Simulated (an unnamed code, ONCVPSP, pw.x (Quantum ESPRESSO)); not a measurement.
**Equation-of-state test of one ONCV potential (Fe)**

Fe, optimised norm-conserving Vanderbilt (ONCV), made with ONCVPSP 4.0.1.1 (patched build) (PBE, scalar-relativistic). Core [Ne], reference 3s2 3p6 3d7 4s1. Waves: 3s+4s: rc 1.06 bohr, ncon 4, nbas 7, qcut 11.5 1/bohr, 2 projectors; 3p: rc 1.16 bohr, ncon 4, nbas 8, qcut 8.9 1/bohr, 1 projector; 3d: rc 1.38 bohr, ncon 4, nbas 9, qcut 9.9 1/bohr, 2 projectors, debl 3 Ha; f scattering state at 0.06 Ha: rc 1.12 bohr, ncon 4, nbas 7, qcut 10.4 1/bohr, 1 projector. Local part: polynomial inside 1.02 bohr (lpopt 5, dvloc0 0 Ha). Core correction: Teter function, fcfact 4, rcfact 1.3.

Crystal test: bcc Fe in pw.x 7.5, no spin, 17³ k-points, Fermi–Dirac smearing 0.01 Ry, cutoffs 135/540 Ry. The reference is all-electron LAPW (unnamed code) with the same functional, mesh and smearing; V0 and B0 come from Birch–Murnaghan fits to the pressures at five volumes. Errors are pseudo minus all-electron; Δ is the rms difference of the E(V) curves that follow from these fits, minima aligned, over ±6 % about the mean V0. Mesh and smearing are coarse, so the numbers serve the comparison and aren't converged zero-temperature values; the lattice is a test structure that the element need not adopt. Spin polarisation and strong correlation are left out, which matters for this element.

All-electron: a0 = 2.765 Å (V0 = 10.56 Å³/atom), B0 = 260.5 GPa.

How far does the potential miss the all-electron equation of state?

mean pressure error (GPa): +0.43; a0 (Å): 2.766; a0 error (%): +0.05; B0 error (%): +0.3; Δ (meV/atom): 1.0.

```
V (Å³/atom)  P all-electron (GPa)  P pseudo (GPa)
     10.018                 15.66           16.24
     10.281                  7.54            8.01
     10.545                  0.48            0.93
     10.809                 -5.65           -5.29
     11.072                -10.97          -10.66
```

At the middle volume, how do free energy and pressure move when the wave cutoff is lowered (ecutrho kept at four times it)?

```
cutoff (Ry)  shift of F (meV/atom)  shift of P (GPa)
         61                +9489.0           -620.27
         81                 +804.1            -93.81
        108                  +20.4             -2.64
```

The run at the middle volume (165 k-points, 9 iterations) took about 54 s on one core of a shared host (Neoverse-V2, 96 threads, 742 GiB, load 23).
